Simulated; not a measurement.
Theory: DFT PBE, scalar-relativistic, plane waves, PAW. All cells share a 420 eV cutoff and Γ-centred k meshes spaced about 0.3 Å⁻¹ or finer (0.25 for metals, 2π included). No spin polarisation.

Relaxed structures of Cd3Te2, with energies over the first row. Coordination counts Te atoms around Cd (those within 1.25 times the shortest such distance or 1.15 times the sum of covalent radii, 1.27 where that leaves under three; the shortest distance is added where it exceeds 1.18 times the sum of covalent radii; a slash parts the counts of unlike sites).

| # | form | sites | V (Å³/atom) | coordination | ΔE (meV/atom) |
| --- | --- | --- | --- | --- | --- |
| 1 | P-4m2 | Cd 2f, 1a; Te 2g | 41.1 | Cd 2/4 | 0 |
| 2 | anti-tetradymite type, R-3m | Cd 6c, 3a; Te 6c | 28.6 | Cd 3/6 | 59 |
| 3 | P6_3/mmc | Cd 2b, 4f; Te 4f | 37.6 | Cd 4/6 from 4.0 Å | 70 |
| 4 | P-3m1 | Cd 2d, 1a; Te 2d | 37.8 | Cd 4/6 from 4.0 Å | 71 |

A further structure, relaxed alike:

```
CELL_PARAMETERS angstrom
4.39597 0.00000 0.00000
-2.19798 3.80702 0.00000
0.00000 0.00000 18.98416
ATOMIC_POSITIONS crystal
Cd 0.33333 0.66667 0.82206
Cd 0.66667 0.33333 0.32206
Cd 0.66667 0.33333 0.17794
Cd 0.33333 0.66667 0.67794
Cd 0.00000 0.00000 0.00000
Cd 0.00000 0.00000 0.50000
Te 0.66667 0.33333 0.90743
Te 0.33333 0.66667 0.40743
Te 0.66667 0.33333 0.59257
Te 0.33333 0.66667 0.09257
```

Problem. Place it among the others.

Solution. It falls between rows 1 and 2, 21 meV/atom above row 1, with space group P6_3/mmc (No. 194) and 31.8 Å³/atom. Counting Te atoms around Cd, this cell has Cd 3/6 and row 1 has Cd 2/4. Cd on a site of symmetry 3m has 1 Cd at 2.74 Å and 3 Te at 3.01 Å; Cd on a site of symmetry -3m is surrounded by 6 Te at 3.09 Å; around Te lie 6 Cd at 3.01–3.09 Å.

The k mesh leaves some 4 meV/atom of noise in the energy of each metallic cell. No dispersion correction is applied, so the spacing and binding between layers, chains or molecules are poorly described (P6_3/mmc at 37.6 Å³/atom, P-3m1), and this can change margins and order among such cells. These runs have no spin–orbit coupling, which can matter for Te. Cells relaxed within their symmetry can be saddle points.

Wall time of the runs, where recorded: PBE cell relaxation (5 runs, 5 to 10 atoms), 83 s to 7.5 min each on one thread; PBE phonon run, 16 min on 3 threads. They ran on Arm Neoverse V2. Launch command of the longest: `dft run input.yaml --threads 3 --pin off --max-ram 7680MiB --backend cpu --events-out ev --progress --plain --runs-dir out`. Each time covers all that its run computed. The hosts were shared, and the program was a development build.
